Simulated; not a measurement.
**Pb, bcc: geometry optimisation**

Method: DFT, PBEsol, plane waves (420 eV) with PAW, scalar-relativistic. (PAW data from PBE, frozen cores regenerated.)

k-point mesh 11×11×11, Fermi-Dirac smearing 0.1 eV, no spin polarisation. Cell and atoms relax.

Starting structure:

```yaml
crystal:
  lattice:
    - [-1.9646072269, 1.9646072269, 1.9646072269]
    - [1.9646072269, -1.9646072269, 1.9646072269]
    - [1.9646072269, 1.9646072269, -1.9646072269]
  atoms:
    - { symbol: Pb, position: [0.0, 0.0, 0.0] }
hamiltonian:
  xc: pbesol
  pseudopotentials:
    kind: paw
    paw:
      Pb: "pseudopotentials/Pb.paw"
basis:
  ecutwfc: 420
  fft_grid_basis: typed
kpoints:
  mp_grid: { grid: [11, 11, 11], shift: [0, 0, 0] }
magnetization:
  spin_polarized: false
scf:
  occupations: { method: fermi_dirac, width: 0.1 }
relax:
  max_steps: 60
  f_tol: 0.01
  cell: {}
output:
  write_density: true
  write_potential: true
  elf: true
  volumetric_format: npy
```

Q: What cell does the relaxation end in?

A: Im-3m with a = 3.911 Å; 29.92 Å³ per atom against 30.33 at the start (-1.4 %).

Q: How much energy does the relaxation gain?

A: 0.8 meV per atom.

Path of the relaxation (the plane waves are chosen anew near the end, which can shift the energy a little):

```tsv
step	E − E(final) (meV/atom)	V (Å³/atom)	P (GPa)	max force (eV/Å)
0	0.79	30.331	-0.61	0.000
1	-0.05	29.917	0.01	0.000
2	0.00	29.917	0.01	0.000
```

Time and hardware: the PBEsol relaxation behind this took 2.5 s (wall time) on 2 threads of Intel Xeon Platinum 8375C (Ice Lake). The host was shared, so the time is rough. The program was a development build.
